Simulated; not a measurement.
# ScH: before and after

All numbers below come from DFT PBE, scalar-relativistic, plane waves, PAW. All cells share a 420 eV cutoff and Γ-centred k meshes spaced at most 0.3 Å⁻¹ (0.19 for metals, 2π included).

The start was the CoSn type (P6/mmm, No. 191), relaxed within its symmetry. A cell of 6 atoms (1 times the primitive one) was then disturbed at random, relaxed without symmetry and relaxed once more on a fine mesh. The k mesh leaves about 4 meV/atom of noise in metals. Weakly bound directions are ill-defined at this level, which has no dispersion term.

Before:

Space group P6/mmm (No. 191). a = 5.705 Å, b = 5.705 Å, c = 3.051 Å, α = 90.00°, β = 90.00°, γ = 120.00°
```
atom site symmetry x y z
  Sc    3f mmm  0.5000  0.0000  0.0000
   H    1a     6/mmm  0.0000  0.0000  0.0000
   H    2d      -6m2  0.3333  0.6667  0.5000
```

After:

Space group Amm2 (No. 38). a = 3.195 Å, b = 9.085 Å, c = 5.128 Å, α = 90.00°, β = 90.00°, γ = 90.00°
| atom | site | symmetry | x | y | z |
| --- | --- | --- | --- | --- | --- |
| Sc | 2b | mm2 | 0.5000 | 0.0000 | 0.6888 |
| Sc | 4d | m.. | 0.0000 | 0.1625 | 0.2069 |
| H | 2a | mm2 | 0.0000 | 0.0000 | 0.9371 |
| H | 4e | m.. | 0.5000 | 0.2731 | 0.9806 |

Problem. Is this a distortion of the same structure or a reconstruction, and what lowers the energy?

Solution. A reconstruction, from P6/mmm (No. 191) to Amm2 (No. 38). Each Sc has on average 12 Sc contacts in place of 6, longer on average (2.92 → 3.30 Å).

Problem. What does it gain?

Solution. 675 meV/atom, with the volume going from 14.33 to 12.41 Å³/atom. Against the elements the energy goes from 0.27 to -0.40 eV/atom.

Cost: 4 runs of about 4.7 core-minutes in all, on Intel Xeon 6975P-C (Granite Rapids) (shared hosts).